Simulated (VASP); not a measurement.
## Input and output of a VASP PBE single-point calculation on AlAs (strained wurtzite)

INCAR

```
ENCUT = 520
LASPH = .TRUE.
LREAL = .FALSE.
LCHARG = .TRUE.
ISMEAR = -1
NBANDS = 16
EDIFF = 1E-7
SIGMA = 0.02
NELM = 120
LELF = .TRUE.
GGA = PE
IBRION = -1
NSW = 0
LWAVE = .FALSE.
PREC = Accurate
ISIF = 2
```

KPOINTS

```
KPOINTS created by Atomic Simulation Environment
0
Gamma
12 12 4
0 0 0
```

KPOINTS_OPT

```
special points
7
Reciprocal
0.0000000000 0.0000000000 0.0000000000 1
0.5000000000 0.0000000000 0.0000000000 1
0.3333333333 0.3333333333 0.0000000000 1
0.0000000000 0.0000000000 0.5000000000 1
0.5000000000 0.0000000000 0.5000000000 1
0.3333333333 0.3333333333 0.5000000000 1
0.0000000000 -0.5000000000 0.3697920000 1
```

POSCAR

```
Al As
 1.0000000000000000
     3.8867706187631867    0.0000000000000000    0.0000000000000000
    -1.9433853093815934    3.3660420945318812    0.0000000000000000
     0.0000000000000000    0.0000000000000000    6.6792777791000004
 Al  As
   2   2
Cartesian
  0.0000000000000001  2.2440280630212541  0.0248269546541340
  1.9433853093815934  1.1220140315106271  3.3644658442041337
  0.0000000000000001  2.2440280630212541  2.4799022125083665
  1.9433853093815934  1.1220140315106271  5.8195411020583663
```

VASP ran with the recommended PBE PAW datasets (16 valence electrons in the cell).

Command

```
mpirun -np 1 vasp_std
```

From OUTCAR

```
k-points           NKPTS =     57   k-points in BZ     NKDIM =     57   number of bands    NBANDS=     16

   NELECT =      16.0000    total number of electrons

   dimension x,y,z NGX =    30 NGY =   30 NGZ =   50
   dimension x,y,z NGXF=    60 NGYF=   60 NGZF=  100

  energy-cutoff  :      520.00
  volume of cell :       87.39
      direct lattice vectors                 reciprocal lattice vectors
     3.886770619  0.000000000  0.000000000     0.257282999  0.148542409  0.000000000
    -1.943385309  3.366042095  0.000000000     0.000000000  0.297084817  0.000000000
     0.000000000  0.000000000  6.679277779     0.000000000  0.000000000  0.149716786

 k-points in reciprocal lattice and weights: KPOINTS created by Atomic Simulation Env
   0.00000000  0.00000000  0.00000000       0.002
   0.08333333  0.00000000  0.00000000       0.010
   0.16666667  0.00000000  0.00000000       0.010
   0.25000000  0.00000000  0.00000000       0.010
   0.33333333  0.00000000  0.00000000       0.010
   0.41666667  0.00000000  0.00000000       0.010
   0.50000000  0.00000000  0.00000000       0.005
   0.08333333  0.08333333  0.00000000       0.010
   ...

 E-fermi :   4.8468

 k-point     1 :       0.0000    0.0000    0.0000
  band No.  band energies     occupation
      1      -7.8716      2.00000
      2      -6.5046      2.00000
      3      -1.6610      2.00000
      4       3.5634      2.00000
      5       3.5634      2.00000
      6       3.8942      2.00000
      7       4.4568      2.00000
      8       4.4568      2.00000
      9       6.4480      0.00000
     10       6.7092      0.00000
     11       8.5618      0.00000
     12       8.5618      0.00000
     13       8.6602      0.00000
     14      10.0969      0.00000
     15      10.0969      0.00000
     16      11.7584      0.00000

 k-point     2 :       0.0833    0.0000    0.0000
  band No.  band energies     occupation
      1      -7.8048      2.00000
      2      -6.4523      2.00000
      3      -1.5987      2.00000
      4       2.9749      2.00000
      5       3.4177      2.00000
      6       3.7937      2.00000
      7       3.8916      2.00000
      8       4.3817      2.00000
      9       6.8128      0.00000
     10       7.2009      0.00000
     11       8.4313      0.00000
     12       8.7265      0.00000
     13       8.9367      0.00000
     14      10.0165      0.00000
     15      10.3750      0.00000
     16      11.1131      0.00000

 k-point     3 :       0.1667    0.0000    0.0000
  band No.  band energies     occupation
      1      -7.6091      2.00000
      2      -6.3046      2.00000
      3      -1.4237      2.00000
      4       1.8784      2.00000
      5       2.7028      2.00000
      6       3.0857      2.00000
      7       3.6956      2.00000
      8       4.1692      2.00000
      9       7.2657      0.00000
     10       7.3295      0.00000
     11       8.8695      0.00000
     12       9.0477      0.00000
     13       9.0742      0.00000
     14      10.2159      0.00000
     15      10.6222      0.00000
     16      11.0839      0.00000

 k-point     4 :       0.2500    0.0000    0.0000
  band No.  band energies     occupation
      1      -7.3003      2.00000
      2      -6.0933      2.00000
      3      -1.1908      2.00000
      4       0.8538      2.00000
      5       1.5621      2.00000
      6       2.7242      2.00000
      7       3.3735      2.00000
      8       3.8938      2.00000
      9       6.9092      0.00000
     10       7.6068      0.00000
     11       8.4084      0.00000
     12       9.2083      0.00000
     13       9.2315      0.00000
     14      10.7729      0.00000
     15      11.4464      0.00000
     16      11.8718      0.00000

 k-point     5 :       0.3333    0.0000    0.0000
  band No.  band energies     occupation
      1      -6.9144      2.00000
      2      -5.8836      2.00000
      3      -1.0922      2.00000
      4       0.2325      2.00000
      5       0.5950      2.00000
      6       2.4252      2.00000
      7       2.8887      2.00000
      8       3.6441      2.00000
      9       6.5567      0.00000
     10       7.6764      0.00000
     11       8.0162      0.00000
     12       9.1413      0.00000
     13       9.1568      0.00000
     14      11.2386      0.00000
     15      12.0406      0.00000
     16      12.6229      0.00000

 k-point     6 :       0.4167    0.0000    0.0000
  band No.  band energies     occupation
      1      -6.5306      2.00000
      2      -5.7703      2.00000
      3      -1.2685      2.00000
      4      -0.2713      2.00000
      5       0.4167      2.00000
      6       2.2329      2.00000
      7       2.3552      2.00000
      8       3.4763      2.00000
      9       6.3315      0.00000
     10       7.4474      0.00000
     11       7.9475      0.00000
     12       9.0187      0.00000
     13       9.5151      0.00000
     14      11.1340      0.00000
     15      11.4911      0.00000
     16      13.1536      0.00000

 k-point     7 :       0.5000    0.0000    0.0000
  band No.  band energies     occupation
      1      -6.3372      2.00000
      2      -5.7671      2.00000
      3      -1.3633      2.00000
      4      -0.5622      2.00000
      5       0.5746      2.00000
      6       2.0755      2.00000
      7       2.1669      2.00000
      8       3.4178      2.00000
      9       6.2524      0.00000
     10       7.3543      0.00000
     11       7.9245      0.00000
     12       8.9696      0.00000
     13       9.8913      0.00000
     14      10.7456      0.00000
     15      11.3820      0.00000
     16      13.0734      0.00000

 k-point     8 :       0.0833    0.0833    0.0000
  band No.  band energies     occupation
      1      -7.6735      2.00000
      2      -6.3522      2.00000
      3      -1.4797      2.00000
      4       2.2418      2.00000
      5       2.8483      2.00000
      6       3.3084      2.00000
      7       3.7605      2.00000
      8       4.1566      2.00000
      9       7.1822      0.00000
     10       7.7171      0.00000
     11       8.2099      0.00000
     12       9.1024      0.00000
     13       9.3211      0.00000
     14       9.9241      0.00000
     15      10.5154      0.00000
     16      11.1178      0.00000

 k-point     9 :       0.1667    0.0833    0.0000
  band No.  band energies     occupation
      1      -7.4206      2.00000
      2      -6.1716      2.00000
      3      -1.2702      2.00000
      4       1.2945      2.00000
      5       1.9111      2.00000
      6       2.7516      2.00000
      7       3.5360      2.00000
      8       3.8124      2.00000
      9       7.5347      0.00000
     10       7.5967      0.00000
     11       8.6292      0.00000
     12       8.9370      0.00000
     13       9.4582      0.00000
     14      10.1263      0.00000
     15      10.6116      0.00000
     16      11.4547      0.00000

 k-point    10 :       0.2500    0.0833    0.0000
  band No.  band energies     occupation
      1      -7.0705      2.00000
      2      -5.9578      2.00000
      3      -1.0766      2.00000
      4       0.5036      2.00000
      5       0.9687      2.00000
      6       2.2786      2.00000
      7       3.1448      2.00000
      8       3.4798      2.00000
      9       7.1595      0.00000
     10       7.9366      0.00000
     11       8.1549      0.00000
     12       9.0446      0.00000
     13       9.3245      0.00000
     14      10.8170      0.00000
     15      11.4716      0.00000
     16      11.9587      0.00000

 k-point    11 :       0.3333    0.0833    0.0000
  band No.  band energies     occupation
      1      -6.6753      2.00000
      2      -5.7937      2.00000
      3      -1.1303      2.00000
      4       0.0166      2.00000
      5       0.4131      2.00000
      6       1.9649      2.00000
      7       2.6287      2.00000
      8       3.2272      2.00000
      9       6.9048      0.00000
     10       7.6170      0.00000
     11       8.1394      0.00000
     12       9.0201      0.00000
     13       9.5165      0.00000
     14      11.3113      0.00000
     15      11.7868      0.00000
     16      12.2452      0.00000

 k-point    12 :       0.4167    0.0833    0.0000
  band No.  band energies     occupation
      1      -6.3549      2.00000
      2      -5.7552      2.00000
      3      -1.2867      2.00000
      4      -0.4662      2.00000
      5       0.5607      2.00000
      6       1.8429      2.00000
      7       2.1549      2.00000
      8       3.0933      2.00000
      9       6.7872      0.00000
     10       7.3360      0.00000
     11       8.1538      0.00000
     12       9.1006      0.00000
     13       9.9250      0.00000
     14      10.8838      0.00000
     15      11.4026      0.00000
     16      13.1723      0.00000

 ...

  Total        4.1539193      4.1539193      1.2481458      0.0000000      0.0000000      0.0000000
  in kB       76.1606572     76.1606572     22.8843157      0.0000000      0.0000000      0.0000000
  external PRESSURE =      58.4018767 kB  Pullay stress =       0.0000000 kB

 POSITION                                       TOTAL-FORCE (eV/Angst)
 -----------------------------------------------------------------------------------
      0.00000      2.24403      0.02483        -0.000000     -0.000000      0.029433
      1.94339      1.12201      3.36447        -0.000000      0.000000      0.029433
      0.00000      2.24403      2.47990         0.000000     -0.000000     -0.029433
      1.94339      1.12201      5.81954        -0.000000      0.000000     -0.029433
 -----------------------------------------------------------------------------------
    total drift:                               -0.000000     -0.000000     -0.000309

  FREE ENERGIE OF THE ION-ELECTRON SYSTEM (eV)
  ---------------------------------------------------
  free  energy   TOTEN  =       -18.5987357112 eV

  energy  without entropy=      -18.5987357112  energy(sigma->0) =      -18.59873571
```

- gap between bands v and c: 1.45 eV
- least direct gap: 1.99 eV
- pressure: 5.8 GPa
- largest force: 0.03 eV/Å

Band v is the last that the valence electrons fill when counted band by band, and c is the next.

The run took about 72 s on one core of a shared host (Intel Xeon Platinum 8488C) and held 0.26 GiB at most.
